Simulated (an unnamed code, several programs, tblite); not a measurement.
Energy against volume for an ordered 4-atom cell of BeSiSb2 on the zincblende lattice (R3m), at fixed shape and fractional coordinates, computed by several methods (PBE and r2SCAN, where shown, with plane waves in the unnamed code); the cell shown is that of r2SCAN. With free coordinates or axes held, a curve is too stiff, and on another method's shape its minimum isn't the method's own volume. Space group R3m (No. 160), trigonal; conventional cell a = 4.114 Å, c = 20.122 Å, 24.58 Å³ an atom. Be is surrounded by 4 Sb at 2.43–2.51 Å; Si is surrounded by 4 Sb at 2.55–2.63 Å; Sb is surrounded by 3 Be at 2.43 Å and 1 Si at 2.55 Å; Sb is surrounded by 1 Be at 2.51 Å and 3 Si at 2.63 Å. These are computed values for a spin-unpolarised cell that may be hypothetical; none is a measurement. Energies count from each curve's lowest point; fits are third-order Birch-Murnaghan.

```yaml
crystal:
  lattice:
    - [2.05702, 1.18762, 6.70739]
    - [-2.05702, 1.18762, 6.70739]
    - [0.00000, -2.37524, 6.70739]
  atoms:
    - { symbol: Be, position: [0.00740, 0.00740, 0.00740] }
    - { symbol: Si, position: [0.49313, 0.49313, 0.49313] }
    - { symbol: Sb, position: [0.36655, 0.36655, 0.36655] }
    - { symbol: Sb, position: [0.88291, 0.88291, 0.88291] }
```

light PBE (260 eV and a coarse mesh), on the shape of the cell shown:
```
V (Å³/atom)  E (meV/atom)
     22.612         57.27
     23.596         19.23
     24.579          0.00
     25.562         12.77
     26.545          9.45
     27.528         35.68
```
The points scatter about the fit by more than 0.3 meV an atom, since at so low a cutoff the number of plane waves jumps with the volume, so no fit is quoted.

Task: r2SCAN, on the shape of its own relaxed cell, gives
```
V (Å³/atom)  E (meV/atom)
     23.104         19.32
     23.841          4.57
     24.579          0.00
     25.316          4.09
     26.054         15.45
```
What equilibrium volume and bulk modulus follow?

Result: V₀ = 24.58 Å³ an atom and B₀ = 62 GPa.

Task: PBE, on the shape of its own relaxed cell, gives

| V (Å³/atom) | E (meV/atom) |
| --- | --- |
| 23.456 | 18.12 |
| 24.205 | 4.39 |
| 24.953 | 0.00 |
| 25.702 | 3.65 |
| 26.451 | 14.18 |

What equilibrium volume and bulk modulus follow?

Result: V₀ = 24.97 Å³ an atom and B₀ = 57 GPa.

Task: GFN1-xTB (tblite), on the shape of the cell shown, as a cluster of 108 atoms at the zone centre, gives
```csv
V (Å³/atom),E (meV/atom)
21.629,40.49
23.104,0.00
24.579,10.43
26.054,55.77
27.528,125.00
```
What equilibrium volume and bulk modulus follow?

Result: V₀ = 23.47 Å³ an atom and B₀ = 79 GPa.

Wall-clock times, where recorded: PBE single point in the unnamed code (11 runs, 4 atoms), 0.96 to 4.2 s each on 2 threads; r2SCAN single point in the unnamed code (5 runs, 4 atoms), 9.3 to 11 s each on 2 threads. They ran on Arm Neoverse V1. The hosts were shared, and the unnamed code was a development build.
